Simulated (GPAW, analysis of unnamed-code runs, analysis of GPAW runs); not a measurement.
## Li-H pair in ZnO: local vibrational mode against experiment (GPAW)

How near does this set-up come to the measured local vibrational mode? Subject: Li-H pair in ZnO. Set-up: LDA, plane waves 500 eV, 72-site cell, LDA lattice, k: the zone centre alone. The model is a cell of 72 host atoms with Li put on another atom's site and H put in between. The frequencies come from force constants among the defect atom and its neighbours, with the masses of the isotopes named. A local or semilocal functional is the cheapest first rung.

Measured beforehand: O-H stretch, 1H: 3577.3 cm⁻¹ at 10 K, by IR absorption (quoted in “Hydrogen-related defects in hydrothermally grown ZnO studied by Fourier Transform Infrared Spectroscopy”, 2010, Halvard Haug, quoting earlier work (2006)). O-D stretch, 2H: 2644.4 cm⁻¹, by IR absorption (quoted in “Hydrogen-related defects in hydrothermally grown ZnO studied by Fourier Transform Infrared Spectroscopy”, 2010, Halvard Haug, quoting earlier work (2006)).

Method: GPAW plane-wave PAW DFT, LDA; relaxation of all atoms of a defect supercell, in GPAW 26.7.0.

### 1. Starting point

The cell holds 73 atoms: 35 Zn, 36 O, 1 Li and 1 H. Its edges and angles: a = 9.491 Å, b = 9.491 Å, c = 10.239 Å, α = 90.0°, β = 90.0°, γ = 120.0°. It derives from ZnO (space group P6_3mc). Nearest the centre at fractional (0.556, 0.444, 0.559): H73 at 0.62 Å, Li38 at 1.07 Å, O39 at 1.58 Å, O60 at 2.19 Å, O28 at 2.22 Å, O36 at 2.22 Å, Zn37 at 2.66 Å, Zn29 at 2.66 Å.

The host's primitive cell comes from a first run (GPAW plane-wave PAW DFT, LDA; relaxation of cell and atoms of a defect-free cell): vectors of 3.164, 3.164 and 5.119 Å. That is 11.09 Å³ an atom, 6.8 % under the diffraction cell's volume. The supercell is built on it.

### 2. Relaxation, charge 0

Every later number rests on the structure around the defect, so the atoms are relaxed at the host's lattice first.

run.py

```python
import numpy as np
from ase.io import read, write
from ase.parallel import parprint, world
from gpaw import GPAW, PW
from ase.optimize import BFGS

atoms = read('POSCAR')
calc = GPAW(mode=PW(500),
            xc='LDA',
            kpts={'size': (1, 1, 1), 'gamma': True},
            occupations={'name': 'fermi-dirac', 'width': 0.01},
            nbands=327,
            convergence={'density': 1e-05, 'forces': 0.001},
            maxiter=150,
            symmetry='off',
            txt='gpaw.txt')
atoms.calc = calc
opt = BFGS(atoms, trajectory='relax.traj', logfile='-')
done = opt.run(fmax=0.01, steps=80)
parprint('Converged:', done)
energy = atoms.get_potential_energy()
forces = atoms.get_forces()
parprint(f'Energy: {energy:.6f} eV, largest force {np.linalg.norm(forces, axis=1).max():.4f} eV/A')
calc.write('gs.gpw')
write('final.xyz', atoms)
for s in range(calc.get_number_of_spins()):
    parprint('Levels (eV), spin', s, calc.get_eigenvalues(kpt=0, spin=s)[-16:].round(3))
```

POSCAR

```
Zn O  Zn O  Zn O  Zn O  Zn O  Zn O  Zn O  Zn O  Zn O  Zn Li O  Zn O  Zn O  Zn O  Zn O  Zn O  Zn O  Zn O  Zn O  H 
 1.0000000000000000
     9.4911904510069505    0.0000000000000000    0.0000000000000000
    -4.7455952255034752    8.2196148183599149    0.0000000023979511
     0.0000000000000000    0.0000000029517738   10.2389680121573612
 Zn  O   Zn  O   Zn  O   Zn  O   Zn  O   Zn  O   Zn  O   Zn  O   Zn  O   Zn  Li  O   Zn  O   Zn  O   Zn  O   Zn  O   Zn  O   Zn  O   Zn  O   Zn  O   H  
   2   2   2   2   2   2   2   2   2   2   2   2   2   2   2   2   2   2   1   1   2   2   2   2   2   2   2   2   2   2   2   2   2   2   2   2   2   1
Direct
  0.1119189456929568  0.2215495311981558  0.2486879467179570
  0.2242246553075972  0.1129362300673674  0.0010413570397823
  0.2198393898258758  0.1098849711252065  0.1896887629151664
  0.1116831337506459  0.2206581987257087  0.4401102552138462
  0.1124745577792950  0.2222467655786884  0.7487379402413286
  0.2204486324233834  0.1102380094243576  0.5015740183368123
  0.2227410082287617  0.1093182133352470  0.6891462806393931
  0.1108134976717794  0.2217799154932542  0.9412147727997328
  0.1106757716480267  0.5554430109579750  0.2483173971523862
  0.2218270430276580  0.4433623547276535  0.0019811140285803
  0.2243179934257644  0.4461910787305953  0.1900475892881759
  0.1087212622403913  0.5547106217039063  0.4394679704539728
  0.1124613539865636  0.5558855724390080  0.7486435130413929
  0.2218584772938547  0.4442468836488034  0.4983053703547694
  0.2238037929500831  0.4458671469021149  0.6879311294866567
  0.1132979059902869  0.5559009628608260  0.9387925029204571
  0.1127714271708135  0.8881865028843327  0.2503800035353926
  0.2203464762509875  0.7768055903665266  0.0014806252698771
  0.2198725495023627  0.7762426175386030  0.1889140441959431
  0.1093137090523678  0.8872096532779161  0.4381949856953466
  0.1119802208384543  0.8910471188463663  0.7511179071310965
  0.2237489181322946  0.7769070821578662  0.5003758278696118
  0.2234832943999188  0.7791220861168799  0.6908293220543089
  0.1102980904701765  0.8904682733000889  0.9392838833699521
  0.4435319836770140  0.2229839485169405  0.2488209080661268
  0.5542293498564315  0.1107225072720257 -0.0013811257374614
  0.5545035363278679  0.1123497432054566  0.1899486838988795
  0.4424052830908579  0.2200618458826652  0.4394304191055137
  0.4451052749977233  0.2220864098615107  0.7484071810206490
  0.5547775295914820  0.1089550850372480  0.5010987902051722
  0.5574291746360076  0.1109241810082114  0.6886111534944207
  0.4458008412014207  0.2228201795467032  0.9376753719142098
  0.4451159137823977  0.5573915607056588  0.2514982606814067
  0.5547621082384060  0.4440848896145260 -0.0016095563891243
  0.5570717775733227  0.4466771649771581  0.1899781267654301
  0.4441547081216806  0.5575026677284703  0.4392829710376694
  0.4443161491845402  0.5534753046361742  0.7496786113286430
  0.5574580151820634  0.4461748959608798  0.4553068462846513
  0.5561667646005362  0.4467514705425893  0.7140773221120378
  0.4448064180843632  0.5571379859225212  0.9378659965953942
  0.4424012550185235  0.8889265492489005  0.2498354374629524
  0.5543623285159218  0.7777952039459226 -0.0013676355194807
  0.5540966560135635  0.7757768847369427  0.1903219130663803
  0.4451096614974782  0.8877436787089720  0.4380091359204880
  0.4462362734883131  0.8908251232488958  0.7493328000076822
  0.5555013641508794  0.7797570512077923  0.4996418294000938
  0.5575661562471662  0.7790263109841603  0.6903722515778283
  0.4462683916269564  0.8902966339423392  0.9380870444387527
  0.7787336926231937  0.2246100559353132  0.2505418754548278
  0.8885127354538217  0.1127663770232792 -0.0006599440059665
  0.8894839044739288  0.1130835419253045  0.1903803821875385
  0.7801744619864170  0.2230573808288319  0.4392991323942324
  0.7798262772821974  0.2221179142476607  0.7503658573389104
  0.8884801513610210  0.1091411294426058  0.5012515022695976
  0.8894570177581441  0.1115344612571464  0.6874002874901618
  0.7799885809517211  0.2226317400803009  0.9387959130800410
  0.7766266559855255  0.5538930154589982  0.2488418386669166
  0.8909470747318692  0.4446580202753905  0.0009536049302999
  0.8893918285708737  0.4426572065782894  0.1890117510346334
  0.7771608832709217  0.5570746943262882  0.4401316985700379
  0.7772195975762000  0.5569572288768182  0.7513265648000131
  0.8871821246889443  0.4450454902710191  0.5005835080412756
  0.8865365055186967  0.4431349300119306  0.6897784741301399
  0.7756337392440038  0.5534873704758294  0.9393279991470926
  0.7755574933864159  0.8886348479747911  0.2503299416479929
  0.8896921248270678  0.7801461943708218 -0.0000370415462879
  0.8876738949210309  0.7760779164264928  0.1906510501116130
  0.7761046352067411  0.8895731470168220  0.4391412676503363
  0.7766365648760279  0.8874268745476169  0.7487224982291983
  0.8898007395393865  0.7801796558352826  0.5003946966897478
  0.8884588167527457  0.7785489355959038  0.6876038624615406
  0.7783819483747073  0.8904937309408025  0.9407517261594073
  0.5561062544635599  0.4458360796643163  0.6198157797371737
```

The run is started by

```bash
$ OMP_NUM_THREADS=1 mpirun -n 4 gpaw python run.py > stdout
```

What it wrote:

```text
__  _  _
 | _ |_)|_||  |
 |__||  | ||/\| - 26.7.0

Input parameters:
  mode=PW(ecut=500.0),
  convergence={'density': 1e-05, 'forces': 0.001},
  kpts=MonkhorstPack(size=(1, 1, 1), gamma=True),
  maxiter=150,
  nbands=327,
  occupations=Occupations(name='fermi-dirac', width=0.01),
  symmetry=Symmetry(point_group=False, time_reversal=False),
  xc=XC(name='LDA')

Diagonalizing LCAO Hamiltonian
Converting LCAO to pw mode

           O       O      O
             O       O       O
           Zn      Zn     Zn
              OO      OO      OO
             Zn      Zn      Zn
               Zn      Zn      Zn
           O  Zn   O  ZnH O   Zn
                Zn O       O    ZnO
           ZnO    Zn O  LiZn O
               O   Zn  O  Zn   O  Zn
             Zn      Zn      Zn
                O       O       O
              ZZn     ZZn     ZZn
                   O      O       O
                Zn      Zn      Zn
                   Zn     Zn      Zn

Atoms  # Å, Bohr magnetons
|    | symbol |         x |        y |         z |    initial magnetic moments |
|----|--------|-----------|----------|-----------|-----------------------------|
|  0 |     Zn |  0.010860 | 1.821052 |  2.546308 | ( 0.0000,  0.0000,  0.0000) |
|  1 |     Zn |  1.592209 | 0.928292 |  0.010662 | ( 0.0000,  0.0000,  0.0000) |
|  2 |      O |  1.565068 | 0.903212 |  1.942217 | ( 0.0000,  0.0000,  0.0000) |
|  3 |      O |  0.012851 | 1.813725 |  4.506275 | ( 0.0000,  0.0000,  0.0000) |
|  4 |     Zn |  0.012824 | 1.826783 |  7.666304 | ( 0.0000,  0.0000,  0.0000) |
|  5 |     Zn |  1.569175 | 0.906114 |  5.135600 | ( 0.0000,  0.0000,  0.0000) |
|  6 |      O |  1.595297 | 0.898554 |  7.056147 | ( 0.0000,  0.0000,  0.0000) |
|  7 |      O | -0.000726 | 1.822945 |  9.637068 | ( 0.0000,  0.0000,  0.0000) |
|  8 |     Zn | -1.585463 | 4.565528 |  2.542514 | ( 0.0000,  0.0000,  0.0000) |
|  9 |     Zn |  0.001384 | 3.644268 |  0.020285 | ( 0.0000,  0.0000,  0.0000) |
| 10 |      O |  0.011603 | 3.667519 |  1.945891 | ( 0.0000,  0.0000,  0.0000) |
| 11 |      O | -1.600538 | 4.559508 |  4.499698 | ( 0.0000,  0.0000,  0.0000) |
| 12 |     Zn | -1.570616 | 4.569165 |  7.665337 | ( 0.0000,  0.0000,  0.0000) |
| 13 |     Zn | -0.002515 | 3.651538 |  5.102133 | ( 0.0000,  0.0000,  0.0000) |
| 14 |      O |  0.008259 | 3.664856 |  7.043705 | ( 0.0000,  0.0000,  0.0000) |
| 15 |      O | -1.562749 | 4.569292 |  9.612266 | ( 0.0000,  0.0000,  0.0000) |
| 16 |     Zn | -3.144639 | 7.300551 |  2.563633 | ( 0.0000,  0.0000,  0.0000) |
| 17 |     Zn | -1.595055 | 6.385043 |  0.015160 | ( 0.0000,  0.0000,  0.0000) |
| 18 |      O | -1.596881 | 6.380415 |  1.934285 | ( 0.0000,  0.0000,  0.0000) |
| 19 |      O | -3.172821 | 7.292522 |  4.486664 | ( 0.0000,  0.0000,  0.0000) |
[...]
| 37 |     Li |  3.173575 | 3.667386 |  4.661872 | ( 0.0000,  0.0000,  0.0000) |
[...]
| 72 |      H |  3.162353 | 3.664601 |  6.346274 | ( 0.0000,  0.0000,  0.0000) |

Unit cell  # Å
| periodic |         x |        y |         z |   lengths |     angles |
|----------|-----------|----------|-----------|-----------|------------|
|      yes |  9.491190 | 0.000000 |  0.000000 |  9.491190 |  90.000000 |
|      yes | -4.745595 | 8.219615 |  0.000000 |  9.491193 |  90.000000 |
|      yes |  0.000000 | 0.000000 | 10.238968 | 10.238968 | 119.999992 |

Number of symmetries: 1
Symmetry operations  # r_c * U_cc + t_c -> r_c
|   | kind |            matrix            |
|---|------|------------------------------|
| 0 |  E   |  1, 0, 0,  0, 1, 0,  0, 0, 1 |

BZ-sampling:
  Number of BZ points: 1
  Number of IBZ points: 1

  Monkhorst-Pack size: [1, 1, 1]
  Monkhorst-Pack shift: [0, 0, 0]

K-points  # in reciprocal-cell coordinates
|   |                                coordinates |     weight |
|---|--------------------------------------------|------------|
| 0 | (  0.00000000,   0.00000000,   0.00000000) | 1.00000000 |

Plane wave coefficients: 10165
Cutoff: 500.0 eV

Spin-components: 1 (collinear spins)
Bands:           327
Projectors:      396
Spin-degeneracy: 2
Datatype:        float64

Density:
  Valence electrons: 638.0
  Components: 1
  Grid points: [49 49 54]
  Charge: 0.0  # |e|

Potential:
  Grid points: [49 49 54]

species:
  Zn:
    name:    Zinc
    Z:       30.0
    valence: 12
    core:    18
    charge:  0.0  # [|e|]
    compensation charges:
      type: gauss
      rc: 0.37  # [Å]
      lmax: 2
    cutoffs:
      filter: 2.14  # [Å]
      core: 2.28  # [Å]
    projectors
    | kind |    occ | energy [eV] | rcut [Å] |
    |------|--------|-------------|----------|
    |   4s |  2.000 |      -6.218 |    1.286 |
    |   4p |  0.000 |      -1.230 |    1.270 |
    |   3d | 10.000 |     -10.426 |    1.180 |
    |    s |        |      20.994 |    1.286 |
    |    p |        |      25.981 |    1.270 |
    |    d |        |      16.786 |    1.180 |

    Using partial waves for Zn as LCAO basis

  O:
    name:    Oxygen
    Z:       8.0
    valence: 6
    core:    2
    charge:  0.0  # [|e|]
    compensation charges:
      type: gauss
      rc: 0.21  # [Å]
      lmax: 2
    cutoffs:
      filter: 1.17  # [Å]
      core: 0.83  # [Å]
    projectors
[...]
maximum number of iterations: 150

SCF iterations
|iter     | |      energy | eigst |  dens |force |
|---------|-|-------------|-------|-------|------|
|iter:   1| | -381.332509c| -3.86 |       |      |
[...]
|iter:   4| | -381.332502c| -5.11 | -4.37 |      |
|iter:   5| | -381.332506c| -5.58 | -4.95 |      |
[...]
|iter:   8| | -381.332505c| -6.64 | -5.13c|      |
|iter:   9| | -381.332505c| -6.97 | -5.62c|      |
|iter:  10| | -381.332505c| -7.93c| -6.28c|-1.94 |
|iter:  11| | -381.332505c| -7.59c| -6.55c|-4.35c|

Converged in 11 steps
SCF loop duration: 35.827 s (3.257 s/step)
Energy contributions relative to reference atoms: (reference = -1780792.987846)

Energy contributions:
  Kinetic:         735.101813
  Coulomb:        -600.052144
  Zero:             -1.981704
  External:          0.000000
  Xc:             -514.400469
  Entropy:          -0.000000
  Spinorbit:         0.000000
  ----------------------------
  Free energy:    -381.332505
  Extrapolated:   -381.332505

dipole moment: (-0.350673, 0.384332, -140.888857)  # |e|*Ang

Fermi level: 4.880
Eigenvalues  # (at kpt = [0.000, 0.000, 0.000])
| band index |      eig [eV] | occ [0-2] |
|------------|---------------|-----------|
[...]
|        ... |               |           |
[...]
Gap: 0.813 eV
Transition (v -> c):
  (s=0, k=0, n=318, [0.00, 0.00, 0.00]) -> (s=0, k=0, n=319, [0.00, 0.00, 0.00])
No difference between direct/indirect transitions

Forces  # eV/Ang
|        x |        y |        z |
|----------|----------|----------|
[...]
O       O      O
             O       O       O
[...]
OO      OO      OO
             Zn      Zn      Zn
               Zn      Zn      Zn
           O  Zn   O  ZnH O   Zn
                 ZnO      O     ZnO
           ZnO     ZnO    Zn O
               O   Zn  OLiZn   O  Zn
             Zn      Zn      Zn
                O       O       O
              ZZn     ZZn     ZZn
                   O       O      O
                Zn      Zn      Zn
                   Zn      Zn     Zn

Atoms  # Å, Bohr magnetons
|    | symbol |         x |        y |        z |    initial magnetic moments |
|----|--------|-----------|----------|----------|-----------------------------|
[...]
| 37 |     Li |  3.159720 | 3.648652 | 4.239689 | ( 0.0000,  0.0000,  0.0000) |
[...]
| 61 |     Zn |  6.288778 | 3.662030 | 5.116043 | ( 0.0000,  0.0000,  0.0000) |
[...]
| 63 |      O |  4.734485 | 4.562490 | 9.661801 | ( 0.0000,  0.0000,  0.0000) |
| 64 |     Zn |  3.162166 | 7.312201 | 2.580825 | ( 0.0000,  0.0000,  0.0000) |
| 65 |     Zn |  4.746416 | 6.412227 | 0.007180 | ( 0.0000,  0.0000,  0.0000) |
| 66 |      O |  4.745056 | 6.413139 | 1.931210 | ( 0.0000,  0.0000,  0.0000) |
| 67 |      O |  3.162777 | 7.309842 | 4.507635 | ( 0.0000,  0.0000,  0.0000) |
| 68 |     Zn |  3.163804 | 7.314542 | 7.678338 | ( 0.0000,  0.0000,  0.0000) |
| 69 |     Zn |  4.732271 | 6.357337 | 5.115651 | ( 0.0000,  0.0000,  0.0000) |
| 70 |      O |  4.741321 | 6.391871 | 7.062633 | ( 0.0000,  0.0000,  0.0000) |
| 71 |      O |  3.163149 | 7.311323 | 9.612148 | ( 0.0000,  0.0000,  0.0000) |
| 72 |      H |  3.172483 | 3.673152 | 6.200944 | ( 0.0000,  0.0000,  0.0000) |

Unit cell  # Å
| periodic |         x |        y |         z |   lengths |     angles |
|----------|-----------|----------|-----------|-----------|------------|
|      yes |  9.491190 | 0.000000 |  0.000000 |  9.491190 |  90.000000 |
|      yes | -4.745595 | 8.219615 |  0.000000 |  9.491193 |  90.000000 |
|      yes |  0.000000 | 0.000000 | 10.238968 | 10.238968 | 119.999992 |

Initialization done in: 1.106 s

convergence criteria:
- Maximum integral of absolute [dens]ity change: 1e-05 electrons / valence electron
- Maximum change in the atomic [forces] across last 2 cycles: 0.001 eV/Ang OR
Maximum error relative to the maximum force is below inf
- Maximum [total energy] change in last 3 cyles: 0.0005 eV / valence electron
- Maximum integral of absolute [eigenst]ate change: 4e-08 eV^2 / valence electron
maximum number of iterations: 150

SCF iterations
|iter     | |      energy | eigst |  dens |force |
|---------|-|-------------|-------|-------|------|
|iter:   1| | -381.332559c| -4.35 |       |      |
|iter:   2| | -381.332564c| -5.62 | -4.54 |      |
|iter:   3| | -381.332556c| -5.60 | -4.57 |      |
|iter:   4| | -381.332554c| -6.34 | -4.85 |      |
|iter:   5| | -381.332554c| -6.35 | -5.09c|      |
|iter:   6| | -381.332554c| -6.94 | -5.34c|      |
|iter:   7| | -381.332554c| -7.07 | -5.64c|      |
|iter:   8| | -381.332554c| -7.71c| -5.65c|-2.18 |
|iter:   9| | -381.332554c| -7.52c| -5.84c|-3.77c|

Converged in 9 steps
SCF loop duration: 31.028 s (3.448 s/step)
Energy contributions relative to reference atoms: (reference = -1780792.987846)

Energy contributions:
  Kinetic:         735.097145
  Coulomb:        -600.048189
  Zero:             -1.981723
  External:          0.000000
  Xc:             -514.399788
  Entropy:          -0.000000
  Spinorbit:         0.000000
  ----------------------------
  Free energy:    -381.332554
  Extrapolated:   -381.332554

dipole moment: (-0.350370, 0.382946, -140.898666)  # |e|*Ang

Fermi level: 4.880
Eigenvalues  # (at kpt = [0.000, 0.000, 0.000])
| band index |      eig [eV] | occ [0-2] |
|------------|---------------|-----------|
[...]
|        ... |               |           |
[...]
|        322 |         8.593 |     0.000 |
|        323 |         8.617 |     0.000 |
|        324 |         8.641 |     0.000 |
|        325 |         8.675 |     0.000 |
|        326 |         8.691 |     0.000 |

Gap: 0.814 eV
Transition (v -> c):
  (s=0, k=0, n=318, [0.00, 0.00, 0.00]) -> (s=0, k=0, n=319, [0.00, 0.00, 0.00])
No difference between direct/indirect transitions

Forces  # eV/Ang
|        x |        y |        z |
|----------|----------|----------|
[...]
| -0.00028 | -0.00070 |  0.00554 |  # Zn  68
|  0.00083 |  0.00079 |  0.00625 |  # Zn  69
| -0.00154 |  0.00253 |  0.00121 |  # O   70
|  0.00185 | -0.00139 |  0.00239 |  # O   71
|  0.00059 |  0.00088 | -0.00130 |  # H   72

# Writing to gs.gpw (mode='')
```

Elapsed: 35 min, on 4 MPI ranks of Arm Neoverse V2, shared host; peak memory 1.8 GiB.

The steps of the relaxation (22 of 28):

| step | energy less that of the first step (eV) |
| --- | --- |
| 0 | 0.0000 |
| 1 | -0.3373 |
| 3 | -0.7632 |
| 4 | -0.8128 |
| 5 | -0.8407 |
| 6 | -0.8605 |
| 8 | -0.8980 |
| 9 | -0.9145 |
| 10 | -0.9250 |
| 12 | -0.9378 |
| 13 | -0.9429 |
| 14 | -0.9465 |
| 15 | -0.9491 |
| 17 | -0.9522 |
| 18 | -0.9527 |
| 19 | -0.9529 |
| 21 | -0.9534 |
| 22 | -0.9535 |
| 23 | -0.9537 |
| 24 | -0.9538 |
| 26 | -0.9541 |
| 27 | -0.9541 |

The atoms that moved most (Å):

| atom | dx | dy | dz | length |
| --- | --- | --- | --- | --- |
| Li38 | -0.014 | -0.019 | -0.422 | 0.423 |
| H73 | 0.010 | 0.009 | -0.145 | 0.146 |
| O39 | 0.007 | -0.012 | -0.127 | 0.128 |
| Zn37 | -0.079 | 0.061 | 0.067 | 0.121 |
| Zn34 | 0.006 | 0.005 | 0.117 | 0.118 |
| Zn61 | 0.085 | 0.033 | 0.053 | 0.106 |
| Zn29 | -0.006 | -0.074 | 0.075 | 0.106 |
| O35 | -0.006 | -0.018 | 0.097 | 0.099 |

Neighbours of the ideal centre at the end:

| atom | distance (Å) |
| --- | --- |
| H73 | 0.473 |
| O39 | 1.456 |
| Li38 | 1.489 |
| O60 | 2.204 |
| O36 | 2.211 |
| O28 | 2.216 |
| Zn29 | 2.767 |
| Zn37 | 2.776 |
| Zn61 | 2.780 |

Neighbours of the added atoms: H73: O39 0.98, Li38 1.96, Zn61 2.45 Å.

[end of part 1 of 2]

[Logs are printed without paths, hosts, clocks, repeated set-up lines and the standing remarks that a program may print on its own settings, such as how far it seeks lower states.]

[Hosts, paths, dates, database ids (printed as entryN), source tags and the programs' standing remarks are cut or masked in the printed files.]

[For some hosts the program warned that the k-mesh of the response run may be too coarse for force constants and the static dielectric constant; such warnings are not shown here.]
